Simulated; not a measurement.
The calculation used DFT PBE, scalar-relativistic, plane waves, PAW. All cells share a 420 eV cutoff and Γ-centred k meshes spaced at most about 0.3 Å⁻¹ (about 0.25 or finer for metals, 2π included). No spin polarisation.

These are static total energies at zero pressure.

Two relaxed structures of MoW3:

A.

```cif
data_structure
_symmetry_space_group_name_H-M 'Fm-3m'
_symmetry_Int_Tables_number 225
_cell_length_a 6.3560
_cell_length_b 6.3560
_cell_length_c 6.3560
_cell_angle_alpha 90.000
_cell_angle_beta 90.000
_cell_angle_gamma 90.000
_cell_volume 256.78
loop_
_atom_site_label
_atom_site_type_symbol
_atom_site_symmetry_multiplicity
_atom_site_Wyckoff_symbol
_atom_site_fract_x
_atom_site_fract_y
_atom_site_fract_z
_atom_site_occupancy
Mo1 Mo 4 a 0.00000 0.00000 0.00000 1
W1 W 8 c 0.25000 0.25000 0.75000 1
W2 W 4 b 0.50000 0.00000 0.00000 1
```

B.

```cif
data_structure
_symmetry_space_group_name_H-M 'P4/mmm'
_symmetry_Int_Tables_number 123
_cell_length_a 3.1777
_cell_length_b 3.1777
_cell_length_c 6.3567
_cell_angle_alpha 90.000
_cell_angle_beta 90.000
_cell_angle_gamma 90.000
_cell_volume 64.19
loop_
_atom_site_label
_atom_site_type_symbol
_atom_site_symmetry_multiplicity
_atom_site_Wyckoff_symbol
_atom_site_fract_x
_atom_site_fract_y
_atom_site_fract_z
_atom_site_occupancy
Mo1 Mo 1 a 0.00000 0.00000 0.00000 1
W1 W 2 h 0.50000 0.50000 0.24909 1
W2 W 1 b 0.00000 0.00000 0.50000 1
```

Question: Which arrangement of the elements on these sites is preferred, and by what margin?

Answer: They are level within the accuracy (1 meV/atom apart, with A the lower in these runs). The two share one framework of sites and differ in which element sits where. A has the BiF3 (D0_3) type, space group Fm-3m (No. 225), 16.0 Å³/atom and no gap on its mesh; B has Mo and W ordered on bcc sites, space group P4/mmm (No. 123), 16.0 Å³/atom and no gap. Counting all near atoms (those within 1.25 times the shortest distance at each site; a plus sign parts nearer from farther groups), A and B both have Mo 8+6, W 8+6. In A, Mo has 8 W at 2.75 Å and 6 W at 3.18 Å; W on a site of symmetry -43m has 4 Mo at 2.75 Å, 4 W at 2.75 Å and 6 W at 3.18 Å; W on a site of symmetry m-3m is surrounded by 8 W at 2.75 Å and 6 Mo at 3.18 Å. In B, Mo is surrounded by 8 W at 2.75 Å, 4 Mo at 3.18 Å and 2 W at 3.18 Å; W on a site of symmetry 4mm has 4 Mo at 2.75 Å, 4 W at 2.76 Å and 6 W at 3.17–3.19 Å; around W on a site of symmetry 4/mmm lie 8 W at 2.76 Å, 4 W at 3.18 Å and 2 Mo at 3.18 Å. Both come from invented guesses. Shaken at random and relaxed again, B came back. Checks on B: no imaginary mode on a 2×2×1 q mesh.

The k mesh leaves some 4 meV/atom of noise in the energy of each metallic cell. Spin–orbit coupling, which can matter for W, is left out. Cells without such a test can be saddle points.
